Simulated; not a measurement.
Two states of VO

```
CELL_PARAMETERS angstrom
2.20178 2.20178 0.00000
-2.20178 2.20178 0.00000
0.00000 0.00000 4.40357
ATOMIC_POSITIONS crystal
V 0.00000 0.00000 0.00000
V 0.50000 0.50000 0.50000
O 0.00000 0.00000 0.50000
O 0.50000 0.50000 0.00000
```

Level: r2SCAN, with U_eff = 4.63 eV on V d (all-electron-ortho-atomic projectors); 500 eV; 6×6×4 (shifted by 0.5, 0.5, 0.5 steps) mesh; fermi-dirac occupations (width 0.1 eV); the program, fixed geometry.

State A: V1 down, V2 up (collinear spin). State B: no moments (no spin polarisation).

Task: Which state is lower, and how do they differ?

Result: State A is lower by 1738.8 meV an atom at zero smearing; in free energy at this smearing B lies +1729.7 meV an atom from A.

```json
{"state": "A", "free energy (meV/atom)": "0.0", "largest moment in a small sphere (μB)": "2.34", "net moment (μB/cell)": "0.00", "gap on mesh (eV)": "4.34", "pressure (GPa)": "1.4", "largest force (eV/Å)": "0.00"}
{"state": "B", "free energy (meV/atom)": "1729.7", "largest moment in a small sphere (μB)": "0.00", "net moment (μB/cell)": "0.00", "gap on mesh (eV)": "metal", "pressure (GPa)": "-9.6", "largest force (eV/Å)": "0.00"}
```

Origin: a known structure type with other elements, at an estimated volume, so it need not be a known compound. Caveats: the mesh misses a band edge that the path finds; the k mesh is coarse if the cell is a metal.

Of two timed runs behind this (inputs of 4 atoms), the shorter needed 54 s of wall time and the longer 2 min, on one thread (processor not recorded). The program was a development build.
